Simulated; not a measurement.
Input

```yaml
crystal:
  lattice:
    - [5.7950432299, 0.0, 0.0]
    - [0.0, 5.7950432299, 0.0]
    - [0.0, 0.0, 5.7950432299]
  atoms:
    - { symbol: Cd, position: [1.0, 1.0, 0.0] }
    - { symbol: Cd, position: [0.5, 0.5, 0.5] }
    - { symbol: Cd, position: [0.25, 1.0, 0.5] }
    - { symbol: Cd, position: [0.75, 1.0, 0.5] }
    - { symbol: Cd, position: [0.5, 0.25, 0.0] }
    - { symbol: Cd, position: [0.5, 0.75, 0.0] }
    - { symbol: Cd, position: [0.0, 0.5, 0.25] }
    - { symbol: Cd, position: [1.0, 0.5, 0.75] }
hamiltonian:
  xc: revpbe
  pseudopotentials:
    kind: paw
    paw:
      Cd: "pseudopotentials/Cd.paw"
basis:
  ecutwfc: 420
  fft_grid_basis: typed
kpoints:
  mp_grid: { grid: [6, 6, 6], shift: [0, 0, 0] }
magnetization:
  spin_polarized: false
scf:
  occupations: { method: fermi_dirac, width: 0.1 }
```

and its output:

```
Engine: dft, aarch64-unknown-linux-gnu
Pseudopotentials: kind: paw
Pseudopotential: Cd, paw, valence charge 20, recommended cutoff 420 eV (normal) 
Functional definition: revPBE
  parameter kappa = 1.245
  parameter beta = 0.06672455060314922
  exchange = pbe_x(kappa = kappa, mu = beta*pi^2/3)
  correlation = pbe_c(beta = beta)
Crystal: 8 atoms, lattice volume = 194.612 Å³
Basis set: ecut = 420 eV, 3791 PW (Γ)
Bands: 90, of which v1, the nominal top of the filled ones, is band 80 counted from 1 (79 counted from 0)
Symmetry: 48 space group operations
Space group: Pm-3n (ITA 223), of the structure as read, at distance tolerance 5.8e-5 Å
k-points: 20 of 216
Non-local potential: Cd, projectors of the file, l = 0: 3, l = 1: 2, l = 2: 2, l = 3: 1
PAW form: soft (Blöchl's): semilocal exchange-correlation on the pseudo side does not see the compensation charge
PAW frozen core: Cd, regenerated for the run's functional, and the local potential with it (the file was generated under x = pbe(κ = 0.804, μ = 0.2195149727645171), c = pbe(β = 0.06672455060314922))
PAW one-centre angular grid: Cd, 590 points (default); XC on 64 Gauss nodes
Initial density: superposition of atomic densities (neutral atoms: chi_scale 0, normalization atom), corrected by the library's trained network
Initial wavefunctions: pseudopotential atomic-orbital guess
Functional: x = revpbe(κ = 1.245, μ = 0.2195149727645171), c = pbe(β = 0.06672455060314922)
SCF iter   1: F=—  HF=-66082.381328 eV  |F-HF|=—  |Δ(HF+E_count)|=         —  Δρ=2.95e-3  dr2=1.29e-2  ethr=1.77e-3  ⟨swp⟩=5.1  Hψ=5808  notcnv=0  defer=7
SCF iter   2: F=—  HF=-66082.379497 eV  |F-HF|=—  |Δ(HF+E_count)|=   1.83e-3  Δρ=9.71e-4  dr2=1.37e-3  ethr=8.08e-6  ⟨swp⟩=2.0  Hψ=3039  notcnv=0  defer=5
SCF iter   3: F=—  HF=-66082.379342 eV  |F-HF|=—  |Δ(HF+E_count)|=   1.55e-4  Δρ=3.27e-4  dr2=1.09e-4  ethr=8.58e-7  ⟨swp⟩=2.0  Hψ=2715  notcnv=0  defer=5
SCF iter   4: F=—  HF=-66082.379409 eV  |F-HF|=—  |Δ(HF+E_count)|=   6.70e-5  Δρ=5.50e-5  dr2=6.59e-6  ethr=6.78e-8  ⟨swp⟩=2.0  Hψ=2737  notcnv=0  defer=5
SCF iter   5: F=—  HF=-66082.379424 eV  |F-HF|=—  |Δ(HF+E_count)|=   1.55e-5  Δρ=1.92e-5  dr2=7.21e-7  ethr=4.12e-9  ⟨swp⟩=2.0  Hψ=2704  notcnv=0  defer=5
SCF iter   6: F=-66082.379424 eV  HF=-66082.379424 eV  |F-HF|=6.23e-8  |Δ(HF+E_count)|=   3.15e-8  Δρ=6.12e-6  dr2=9.33e-8  ethr=6.25e-11  ⟨swp⟩=3.0  Hψ=4442  notcnv=0
SCF 1 converged in 6 iterations: F = -66082.379424 eV  dr2 = 9.33e-8
SCF converged after 6 iterations
Free energy (F): -66082.379424 eV
Harris-Foulkes:  -66082.379424 eV  (|F-HF|=6.23e-8)
Internal energy: -66082.266387 eV  (E = F + TS)
E sigma→0 (E₀):  -66082.322906 eV
Entropy (-TS):   -0.113037 eV (-14.130 meV/atom)
Fermi energy:    12.603244 eV
--- Per-component energies (eV) ---
  E_band       = -3443.102008
  E_kinetic    = 4034.065741
  E_local      = -25017.972153  (includes V_loc(G=0)·N_el)
  E_nonlocal   = 251.546052
  E_hartree    = 11685.339879
  E_xc         = -1415.050743
  E_vxc        = -1771.794186  (∫ρ·V_xc dr)
  E_paw        = -32705.715578  (= ΣΔE_a)
  E_vpaw       = -4309.625133  (= ΣTr[D̂ρ^β])
  E_aug_tail   = 0.000111  (compensation charges beyond the density's cutoff)
  E_ewald      = -22913.835854
  E_core_change = -0.643843  (= ΣΔE_core)
  E_smearing   = -0.113037  (= −TS)
  E_closure    = -0.000000  (closes the sum)
  Σ components = -66082.379424   (vs F -66082.379424, Δ=0.00e0)
```

Launched by

```sh
dft run input.yaml --threads 4 --pin off --max-ram 8192MiB --backend cpu --events-out ev --progress --plain --runs-dir out
```

On 4 threads of Arm Neoverse V1 (shared host) this took about 3.6 s of wall time and 14 s of CPU time, with 0.71 GiB at the peak.
